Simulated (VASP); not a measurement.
# W3C4 in VASP: work function with PBE

Aim: the work function of W3C4 with PBE.

Program: VASP 6.6.1. These are calculated values, not measurements. Logs are shortened: lines on timing, memory, paths and dates and some standing lists are left out, and cuts for length are marked.

## Step 1: Starting point

The cell holds a slab with vacuum, 7 atoms: a = 2.923 Å, b = 2.923 Å, c = 28.999 Å, α = 90.00°, β = 90.00°, γ = 120.00°.

The cell was built by a generator and needn't be a form met in nature.

## Step 2: Work function, PBE

File INCAR:

```
  PREC = Accurate
  ENCUT = 520
  EDIFF = 1E-6
  ISMEAR = 1
  SIGMA = 0.1
  LREAL = False
  LASPH = True
  NELM = 100
  ALGO = Normal
  ISIF = 2
  LWAVE = False
  LCHARG = True
  LDIPOL = True
  IDIPOL = 3
  DIPOL = 0.5 0.5 0.500
  GGA = PE
  LVHAR = True
  LVACPOTAV = True
  KPAR = 2
```

File KPOINTS:

```
regular mesh
0
Gamma
  13 13 1
```

File POSCAR:

```
W3C4                                    
1.0
    1.4613884900      2.5311991400      0.0000000000
   -2.9227769700      0.0000000000      0.0000000000
    0.0000000000      0.0000000000     28.9990871400
  C               W             
     4     3
Selective dynamics
Direct
     0.6666669999999968    0.3333330000000032    0.3524663600000011   F   F   F
     0.6666669999999968    0.3333330000000032    0.4425464414237340   T   T   T
     0.6666669999999968    0.3333330000000032    0.5385987822101060   T   T   T
     0.6666669999999968    0.3333330000000032    0.6286547700635209   T   T   T
     0.0000000000000000    0.0000000000000000    0.3902730194604542   T   T   T
     0.0000000000000000    0.0000000000000000    0.4905624108728045   T   T   T
     0.0000000000000000    0.0000000000000000    0.5908735189841507   T   T   T
```

Potentials or basis: VASP PAW PBE potentials, release 64 (C, W_sv).

On the command line:

```console
cat potpaw_PBE.64/C/POTCAR potpaw_PBE.64/W_sv/POTCAR > POTCAR
mpirun -np 2 vasp_std > vasp.out
```

OUTCAR:

```text
PREC = Accurate
   ENCUT = 520
   EDIFF = 1E-6
   ISMEAR = 1
   LREAL = False
   LASPH = True
   NELM = 100
   ISIF = 2
   GGA = PE

 ion  position               nearest neighbor table
   1  0.667  0.333  0.352-   5 2.01   5 2.01   5 2.01
   2  0.667  0.333  0.443-   6 2.19   6 2.19   6 2.19   5 2.27   5 2.27   5 2.27
   3  0.667  0.333  0.539-   6 2.19   6 2.19   6 2.19   7 2.27   7 2.27   7 2.27
   4  0.667  0.333  0.629-   7 2.01   7 2.01   7 2.01
   5  0.000  0.000  0.390-   1 2.01   1 2.01   1 2.01   2 2.27   2 2.27   2 2.27   6 2.91
   6  0.000  0.000  0.491-   2 2.19   2 2.19   2 2.19   3 2.19   3 2.19   3 2.19   5 2.91   7 2.91

   7  0.000  0.000  0.591-   4 2.01   4 2.01   4 2.01   3 2.27   3 2.27   3 2.27   6 2.91

  LATTYP: Found a hexagonal cell.
 ALAT       =     2.9227770023
 C/A-ratio  =     9.9217583543

  Lattice vectors:

 A1 = (   1.4613884900,   2.5311991400,   0.0000000000)
 A2 = (  -2.9227769700,   0.0000000000,   0.0000000000)
 A3 = (   0.0000000000,   0.0000000000,  28.9990871400)

Analysis of symmetry for initial positions (statically):
=====================================================================
 Subroutine PRICEL returns:
 Original cell was already a primitive cell.

 Routine SETGRP: Setting up the symmetry group for a
 hexagonal supercell.

 Subroutine GETGRP returns: Found  6 space group operations
 (whereof  6 operations were pure point group operations)
 out of a pool of 24 trial point group operations.

The static configuration has the point symmetry C_3v.

Analysis of symmetry for dynamics (positions and initial velocities):
=====================================================================
 Subroutine PRICEL returns:
 Original cell was already a primitive cell.

 Routine SETGRP: Setting up the symmetry group for a
 hexagonal supercell.

 Subroutine GETGRP returns: Found  6 space group operations
 (whereof  6 operations were pure point group operations)
 out of a pool of 24 trial point group operations.

The dynamic configuration has the point symmetry C_3v.

Analysis of constrained symmetry for selective dynamics:
=====================================================================
 Subroutine PRICEL returns:
 Original cell was already a primitive cell.

 Routine SETGRP: Setting up the symmetry group for a
 hexagonal supercell.

 Subroutine GETGRP returns: Found  6 space group operations
 (whereof  6 operations were pure point group operations)
 out of a pool of 24 trial point group operations.

The constrained configuration has the point symmetry C_3v.

 Subroutine INISYM returns: Found  6 space group operations
 (whereof  6 operations are pure point group operations),
 and found     1 'primitive' translations

----------------------------------------------------------------------------------------

                                     Primitive cell

  volume of cell :     214.5390

  direct lattice vectors                    reciprocal lattice vectors
     1.461388490  2.531199140  0.000000000     0.000000000  0.395069666  0.000000000
    -2.922776970  0.000000000  0.000000000    -0.342140372  0.197534834  0.000000000
     0.000000000  0.000000000 28.999087140     0.000000000  0.000000000  0.034483844

  length of vectors
     2.922777002  2.922776970 28.999087140     0.395069666  0.395069671  0.034483844

  position of ions in fractional coordinates (direct lattice)
     0.666667000  0.333333000  0.352466360
     0.666667000  0.333333000  0.442546441
     0.666667000  0.333333000  0.538598782
     0.666667000  0.333333000  0.628654770
     0.000000000  0.000000000  0.390273019
     0.000000000  0.000000000  0.490562411
     0.000000000  0.000000000  0.590873519

  ion indices of the primitive-cell ions
   primitive index   ion index
                 1           1
                 2           2
                 3           3
                 4           4
                 5           5
                 6           6
                 7           7

----------------------------------------------------------------------------------------

 KPOINTS: regular mesh

Automatic generation of k-mesh.
 Grid dimensions read from file:
 generate k-points for:   13   13    1

 Generating k-lattice:

  Cartesian coordinates                     Fractional coordinates (reciprocal lattice)
     0.000000000  0.030389974  0.000000000     0.076923077  0.000000000  0.000000000
    -0.026318490  0.015194987  0.000000000     0.000000000  0.076923077  0.000000000
     0.000000000  0.000000000  0.034483844     0.000000000  0.000000000  1.000000000

  Length of vectors
     0.030389974  0.030389975  0.034483844

  Shift w.r.t. Gamma in fractional coordinates (k-lattice)
     0.000000000  0.000000000  0.000000000

 Subroutine IBZKPT returns following result:
 ===========================================

 Found     21 irreducible k-points:

 Following reciprocal coordinates:
            Coordinates               Weight
  0.000000  0.000000  0.000000      1.000000
  0.076923  0.000000  0.000000      6.000000
  0.153846  0.000000  0.000000      6.000000
  0.230769  0.000000  0.000000      6.000000
  0.307692  0.000000  0.000000      6.000000
  0.384615  0.000000  0.000000      6.000000
[... 13 lines left out ...]
  0.384615  0.230769  0.000000      6.000000
  0.307692  0.307692  0.000000      6.000000
   k-points           NKPTS =     21   k-points in BZ     NKDIM =     21   number of bands    NBANDS=     34
   number of dos      NEDOS =    301   number of ions     NIONS =      7
   total plane-waves  NPLWV = 124416
   dimension x,y,z NGX =    24 NGY =   24 NGZ =  216
   dimension x,y,z NGXF=    48 NGYF=   48 NGZF=  432
   ions per type =               4   3
   NGX,Y,Z   is equivalent  to a cutoff of  13.65, 13.65, 12.38 a.u.
   NGXF,Y,Z  is equivalent  to a cutoff of  27.30, 27.30, 24.77 a.u.
 SYSTEM =  unknown system
   PREC   = accura    normal or accurate (medium, high low for compatibility)
   ISTART =      0    job   : 0-new  1-cont  2-samecut
   ICHARG =      2    charge: 1-file 2-atom 10-const
   ISPIN  =      1    spin polarized calculation?
   LNONCOLLINEAR =      F non collinear calculations
   LSORBIT =      F    spin-orbit coupling
   LASPH  =      T    aspherical Exc in radial PAW
   ENCUT  =  520.0 eV  38.22 Ry    6.18 a.u.   5.43  5.43 53.92*2*pi/ulx,y,z
   NELM   =    100;   NELMIN=  2; NELMDL= -5     # of ELM steps
   EDIFF  = 0.1E-05   stopping-criterion for ELM
   LREAL  =      F    real-space projection
   EDIFFG = 0.1E-04   stopping-criterion for IOM
   NSW    =      0    number of steps for IOM
   IBRION =     -1    ionic relax: 0-MD 1-quasi-New 2-CG
   NFREE  =      0    steps in history (QN), initial steepest desc. (CG)
   ISIF   =      2    stress and relaxation
   ISYM   =      2    0-nonsym 1-usesym 2-fastsym
   POTIM  = 0.5000    time-step for ionic-motion
   TEBEG  =    0.0;   TEEND  =   0.0 temperature during run
   PSTRESS=    0.0 pullay stress
   NELECT =      58.0000    total number of electrons
   NUPDOWN=      -1.0000    fix difference up-down
   EMIN   =  10.00;   EMAX   =-10.00  energy-range for DOS
   EFERMI =   0.00;   METHOD = LEGACY
   ISMEAR =     1;   SIGMA  =   0.10  broadening in eV -4-tet -1-fermi 0-gaus
   EFERMI_NEDOS =   21; number of points for ismear=-14 and -15
   IALGO  =     38    algorithm
   IMIX   =      4    mixing-type and parameters
     AMIX     =   0.40;   BMIX     =  1.00
     AMIX_MAG =   1.60;   BMIX_MAG =  1.00
  volume/ion in A,a.u.               =      30.65       206.83
  Fermi-wavevector in a.u.,A,eV,Ry     =   1.058560  2.000388 15.245992  1.120549
  Thomas-Fermi vector in A             =   2.193874
   LORBIT       =      0    0 simple, 1 ext, 2 COOP (PROOUT), +10 PAW based schemes
   GGA     = PE    functional components
   LHFCALC =     F    Hartree Fock is set to
   AEXX    =    0.0000 exact exchange contribution
   IVDW    =     0    specifies the selected vdW correction
   LEPSILON=     F    determine dielectric tensor
   LRPA    =     F    only Hartree local field effects (RPA)
 non-spin polarized calculation
 Methfessel and Paxton  Order N= 1 SIGMA  =   0.10
  energy-cutoff  :      520.00
  volume of cell :      214.54
 maximum number of plane-waves:      5891
 NGX is ok and might be reduce to    24
   NGX = 11   NGY = 11   NGZ =107

 dipolmoment           0.000000      0.000000     -0.000048 electrons x Angstroem

 number of electron      58.0000005 magnetization

 dipolmoment           0.000000      0.000000      0.000068 electrons x Angstroem

 Free energy of the ion-electron system (eV)
  ---------------------------------------------------
  ext. energy  EPLUGINS =         0.00000000
  ---------------------------------------------------
  free energy    TOTEN  =       -71.24665308 eV

  energy without entropy =      -71.24761621  energy(sigma->0) =      -71.24697412

 E-fermi :  -0.8890     XC(G=0):  -5.0042

 val. band max:       -0.9504188334   @ k =   0.4615   0.0769   0.0000
 cond. band min:      -0.8625539542   @ k =   0.0769   0.0000   0.0000
 fundamental gap:      0.0878648791
 Fermi energy:        -0.8889941237

 k-point     1 :       0.0000    0.0000    0.0000
  band No.  band energies     occupation
      1     -74.7093      2.00000
      2     -74.6915      2.00000
      3     -74.6853      2.00000
      4     -39.2312      2.00000
      5     -38.9921      2.00000
      6     -38.8096      2.00000
[... 26 lines left out ...]
     33       1.1756      0.00000
     34       2.1561      0.00000

 k-point     2 :       0.0769    0.0000    0.0000
  band No.  band energies     occupation
      1     -74.7062      2.00000
      2     -74.6882      2.00000
      3     -74.6822      2.00000
      4     -39.2225      2.00000
      5     -38.9844      2.00000
      6     -38.8038      2.00000
[... 26 lines left out ...]
     33       1.5879      0.00000
     34       2.2264      0.00000
[... 664 lines left out ...]
     33       2.0918      0.00000
     34       3.0340      0.00000

 k-point    21 :       0.3077    0.3077    0.0000
  band No.  band energies     occupation
      1     -74.6484      2.00000
      2     -74.6285      2.00000
      3     -74.6234      2.00000
      4     -39.3154      2.00000
      5     -39.3099      2.00000
      6     -39.1714      2.00000
[... 26 lines left out ...]
     33       1.9072      0.00000
     34       2.8198      0.00000

------------------------ aborting loop because EDIFF is reached ----------------------------------------

  FORCE on cell =-STRESS in cart. coord.  units (eV):
  Direction    XX          YY          ZZ          XY          YZ          ZX
  --------------------------------------------------------------------------------------
  -------------------------------------------------------------------------------------
  Total        7.7893128      7.7893130     -0.2487777      0.0000000     -0.0000000      0.0000000
  in kB       58.1705819     58.1705835     -1.8578717      0.0000001     -0.0000000      0.0000000
  external PRESSURE =      38.1610979 kB  Pullay stress =       0.0000000 kB

 VOLUME and BASIS-vectors are now :
 -----------------------------------------------------------------------------
  energy-cutoff  :      520.00
  volume of cell :      214.54
      direct lattice vectors                 reciprocal lattice vectors
     1.461388490  2.531199140  0.000000000     0.000000000  0.395069666  0.000000000
    -2.922776970  0.000000000  0.000000000    -0.342140372  0.197534834  0.000000000
     0.000000000  0.000000000 28.999087140     0.000000000  0.000000000  0.034483844

 POSITION                                       TOTAL-FORCE (eV/Angst)
 -----------------------------------------------------------------------------------
      0.00000      1.68747     10.22120        -0.000000     -0.000000      0.033244
      0.00000      1.68747     12.83344         0.000000      0.000000     -0.006292
      0.00000      1.68747     15.61887         0.000000     -0.000000      0.000324
      0.00000      1.68747     18.23041        -0.000000     -0.000000     -0.017141
      0.00000      0.00000     11.31756        -0.000000      0.000000     -0.008594
      0.00000      0.00000     14.22586        -0.000000     -0.000000      0.010118
      0.00000      0.00000     17.13479        -0.000000     -0.000000     -0.011659
 -----------------------------------------------------------------------------------
    total drift:                               -0.001384     -0.000800      0.000048

  FREE ENERGIE OF THE ION-ELECTRON SYSTEM (eV)
  ---------------------------------------------------
  free  energy   TOTEN  =       -71.2466530784 eV

  energy  without entropy=      -71.2476162136  energy(sigma->0) =      -71.24697412

 vacuum level on the upper side and lower side of the slab         5.402         5.400
```

Run time: 2.3 min. Hardware: 2 MPI ranks of Intel Xeon Platinum 8259CL at 2.50GHz (Skylake/Cascade Lake), shared host; peak memory 0.4 GiB.

Results:

- Free energy: -71.2467 eV
- Largest force: 0.033 eV/Å
- Band gap on the k mesh: none (metal or under the smearing width)
- Work function of the upper face: 6.29 eV
- Work function of the lower face: 6.29 eV

Forces in eV/Å, atoms in the order of the input:
```
C    0.000  0.000  0.033
C    0.000  0.000 -0.006
C    0.000  0.000  0.000
C    0.000  0.000 -0.017
W    0.000  0.000 -0.009
W    0.000  0.000  0.010
W    0.000  0.000 -0.012
```
